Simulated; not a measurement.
# ThB6 (CaB6 type): zero-pressure volume and bulk modulus with BLYP

An exercise on one series of results from a longer session: the logs are not shown, and one member is left open.

Method: DFT BLYP, scalar-relativistic, plane waves, PAW.

9 further runs of the same task are left out: 1 for a known fault of the program, 8 set aside as unsound or not needed.

**Starting point**

Symmetry: Pm-3m, No. 221, cubic system. The conventional cell has a = 4.093 Å, b = 4.093 Å, c = 4.093 Å, α = 90.00°, β = 90.00°, γ = 90.00°. Th (site symmetry m-3m) is surrounded by 24 B at 3.00 Å. B (site symmetry 4mm) has 5 B at 1.61 to 1.75 Å as nearest neighbours.

Coordinates:

```cif
data_structure
_symmetry_space_group_name_H-M 'P 1'
_symmetry_Int_Tables_number 1
_cell_length_a 4.0931
_cell_length_b 4.0931
_cell_length_c 4.0931
_cell_angle_alpha 90.000
_cell_angle_beta 90.000
_cell_angle_gamma 90.000
_cell_volume 68.57
loop_
_atom_site_label
_atom_site_type_symbol
_atom_site_fract_x
_atom_site_fract_y
_atom_site_fract_z
_atom_site_occupancy
Th1 Th 0.00000 0.00000 0.00000 1
B1 B 0.19718 0.50000 0.50000 1
B2 B 0.80282 0.50000 0.50000 1
B3 B 0.50000 0.50000 0.19718 1
B4 B 0.50000 0.50000 0.80282 1
B5 B 0.50000 0.19718 0.50000 1
B6 B 0.50000 0.80282 0.50000 1
```

At PBE, an earlier run found 2.36 GPa for this cell of 9.796 Å³/atom (6×6×6 mesh), a metal on this mesh.

Set-up of the first run:

The input, input.yaml:

```yaml
crystal:
  lattice:
    - [4.0930956571, 0.0, 0.0]
    - [0.0, 4.0930956571, 0.0]
    - [0.0, 0.0, 4.0930956571]
  atoms:
    - { symbol: Th, position: [0.0, 0.0, 0.0] }
    - { symbol: B, position: [0.1971806775, 0.5, 0.5] }
    - { symbol: B, position: [0.8028193225, 0.5, 0.5] }
    - { symbol: B, position: [0.5, 0.5, 0.1971806775] }
    - { symbol: B, position: [0.5, 0.5, 0.8028193225] }
    - { symbol: B, position: [0.5, 0.1971806775, 0.5] }
    - { symbol: B, position: [0.5, 0.8028193225, 0.5] }
basis:
  ecutwfc: 420
  ecutrho_ratio: 4
kpoints:
  mp_grid: { grid: [6, 6, 6] }
hamiltonian:
  xc: blyp
scf:
  occupations: { method: gaussian, width: 0.05 }
output:
  forces: true
  stress: true
  eigenvalues: true
relax:
  f_tol: 0.02
  max_steps: 40
```

Launch:

```bash
$ dft run input.yaml --threads 8 --pin off --max-ram 12288MiB --backend cpu --events-out ev --progress --plain --runs-dir out
```

Among the steps run: At the given cell; Stepping to 10.284 Å³/atom; Stepping to 10.169 Å³/atom; Volume × 0.98 of the new zero; Volume × 1.02 of the new zero; Volume × 0.96 of the new zero; Volume × 1.04 of the new zero.

One table of the session follows, with a row left open; its other results are not shown here.

It belongs to the step «Energy and pressure against volume». 

```
volume (Å³/atom)  energy (meV/atom)  pressure (GPa)
           9.763              10.12            8.20
           9.966                  ?               ?
          10.169               0.00            0.03
          10.373               2.23           -3.51
          10.576               8.78           -6.72
```

Estimate the missing values for volume (Å³/atom) = 9.966.

Worked estimate for «energy (meV/atom)». A straight line through the neighbours (9.763, 10.12) and (10.169, 0.00) gives 10.12 + (0.00 − 10.12) × (9.966 − 9.763) / (10.169 − 9.763) = 5.06; a parabola fitted to 3 rows on both sides gives 2.64.

**Answer.** energy (meV/atom): 2.48; pressure (GPa): 3.91. In «energy (meV/atom)» the line misses by +2.58 and the parabola by +0.16.

Caveats from the session: Warnings in the runs' records: stress scf threshold loose.

Wall time of the runs with 7 atoms in the input, where recorded: BLYP relaxation (7 runs), 0.83 to 1.1 s each; PBE relaxation, 1.6 s. They ran on 8 threads of Arm Neoverse V2. Each time covers all that its run computed. The hosts were shared, so the times are rough. The program was a development build.
